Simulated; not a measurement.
Level of theory: DFT PBE, scalar-relativistic, plane waves, PAW. Settings: cutoff 420 eV, Γ-centred meshes spaced at most about 0.3 Å⁻¹, and about 0.25 Å⁻¹ or finer for metals (2π included), Gaussian smearing. No spin polarisation.

Formation energies are uncorrected and refer to the elements' standard structures at the same level (F₂ as a molecule).

All energies are static (0 K, no zero-point motion). The comparison covers the computed candidates alone. An odd number of electrons in the primitive cell allows no gap without spin; a larger cell or a magnetic state could open one.

A search for Ge2F gave 6 distinct relaxed structures. Coordination counts F atoms around Ge (those within 1.25 times the shortest such distance or 1.15 times the sum of covalent radii; the shortest distance is added where it is long for a bond). Cells relaxed within their symmetry can be saddle points.

Q: What is the best candidate for Ge2F?

A: The one with space group Immm (No. 71), reached from: Te2Au type (C2/m), changed on relaxing. It has a = 2.917 Å, b = 4.884 Å, c = 7.286 Å, 17.3 Å³/atom, no gap on the mesh. Around Ge lies 1 F at 2.07 Å; F is surrounded by 2 Ge at 2.07 Å. Its energy over the elements is −0.67 eV/atom. Whether it is stable depends on the other phases of the system, which aren't compared here. An observed structure of this formula, if there is one, may be missing.

```xyz
3
Lattice="-1.4586 2.4421 3.6431 1.4586 -2.4421 3.6431 1.4586 2.4421 -3.6431" Properties=species:S:1:pos:R:3 pbc="T T T"
Ge    0.0000    0.0000    5.2194
Ge    0.0000    0.0000    2.0668
F     0.0000    0.0000    0.0000
```

Q: How much higher is the P6/mmm structure with 16.1 Å³/atom and coordination Ge 6 from 2.9 Å (reached from: HfB2 type (P6/mmm))?

A: 215 meV/atom. It has no gap on its mesh. It holds Ge–Ge nets (shortest 2.52 Å).

Q: How much higher is the Fmmm structure with 16.3 Å³/atom and coordination Ge 2 from 2.4 Å (reached from: Mo2Rh type (Fmmm))?

A: 148 meV/atom. It has no gap on its mesh.
